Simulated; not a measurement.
# WSi2P4: the band gap up the ladder of functionals

An exercise on one series of results from a longer session: the logs are not shown, and one member is left open.

The runs shown are made with an electronic-structure code. PAW datasets, plane waves. The cell comes from a prototype generator: it can be a known phase or a hypothetical one. Spin polarisation is off.

### The cell

The cell was relaxed beforehand with r2SCAN.

The sheet's in-plane cell has a = 3.469 Å, b = 3.469 Å (γ = 120.0°), and its outermost atoms lie 9.28 Å apart along the normal. Near W stand 6 P at 2.45 Å; near P stand 1 Si at 2.23 Å and 3 W at 2.45 Å; near Si stand 4 P at 2.23–2.24 Å; near P stand 3 Si at 2.24 Å.

Coordinates:

```
CELL_PARAMETERS angstrom
3.46850 0.00000 0.00000
-1.73425 3.00381 0.00000
0.00000 0.00000 42.53667
ATOMIC_POSITIONS crystal
W 0.00000 0.00000 0.30562
P 0.33333 0.66667 0.33879
P 0.33333 0.66667 0.27245
Si 0.33333 0.66667 0.39122
Si 0.33333 0.66667 0.22002
P 0.66667 0.33333 0.41473
P 0.66667 0.33333 0.19650
```
Periodic in the plane only; c spans the vacuum.

Set-up of the first run:

Input file input.yaml:

```yaml
crystal:
  lattice:
    - [3.4685014806, 0.0, 0.0]
    - [-1.7342507403, 3.0038103953, 0.0]
    - [0.0, 0.0, 42.5366738544]
  atoms:
    - { symbol: W, position: [0.0, 0.0, 0.3056186303] }
    - { symbol: P, position: [0.3333333333, 0.6666666667, 0.3387852371] }
    - { symbol: P, position: [0.3333333333, 0.6666666667, 0.2724520235] }
    - { symbol: Si, position: [0.3333333333, 0.6666666667, 0.3912184318] }
    - { symbol: Si, position: [0.3333333333, 0.6666666667, 0.2200188289] }
    - { symbol: P, position: [0.6666666667, 0.3333333333, 0.4147328408] }
    - { symbol: P, position: [0.6666666667, 0.3333333333, 0.1965044199] }
  periodic: [true, true, false]
kpoints:
  mp_grid: { grid: [12, 12, 1] }
  band_path:
    path:
      - [0, 0, 0]
      - [0.5, 0, 0]
      - [0.3333333333333, 0.3333333333333, 0]
      - [0, 0, 0]
    npoints: 10
hamiltonian:
  xc: pbe
scf:
  occupations: { method: fermi_dirac, width: 0.02 }
  n_extra_bands: 5
output:
  forces: true
  stress: true
  eigenvalues: true
```

Run with:

```
dft run input.yaml --threads 4 --pin off --max-ram 5529MiB --backend cpu --events-out ev --progress --plain --runs-dir out
```

Steps of the session up to this table: PBE band path; Single point with r2SCAN; HSE06; Single point with PBE+SOC; PBE0 at the same geometry.

One of the session's tables, all rows but one given; the rest of the session is left out.

| level | gap (eV) |
| --- | --- |
| PBE | 0.50 |
| r2SCAN | 0.57 |
| HSE06 | ? |
| PBE+SOC | 0.26 |
| PBE0 | 1.36 |

**Question.** Estimate the row for HSE06.

**Answer.** gap (eV): 0.79. In the column «gap (eV)» it lies between r2SCAN (0.57) and PBE0 (1.36).

Meshes: PBE 12×12×1, r2SCAN 12×12×1, HSE06 6×6×1, PBE+SOC 12×12×1, PBE0 6×6×1

PBE+SOC gives the least gap, 0.26 eV, and PBE0 the largest, 1.36 eV. PBE reaches 64 % of the HSE06 value, and r2SCAN 73 %. PBE0 lies 0.57 eV above HSE06, which differs from it by screening the long-range exchange.

Limits of these values: Warnings in the runs' records: stress exchange threshold loose, stress scf threshold loose, xc potential rough in thin density, slots ram shed.

Timing: 5 timed runs behind this (inputs of 7 atoms) took 4.2 to 84 s of wall time each (median 19 s), on 4 threads of AMD EPYC 9R45 (Zen 5). Of these: PBE band structure, 4.2 s; r2SCAN single point, 7.4 s; HSE06 single point, 84 s; PBE0 single point, 84 s. The times give a sense of scale, and aren't a controlled comparison. The hosts were shared, so the times are rough. The program was a development build.
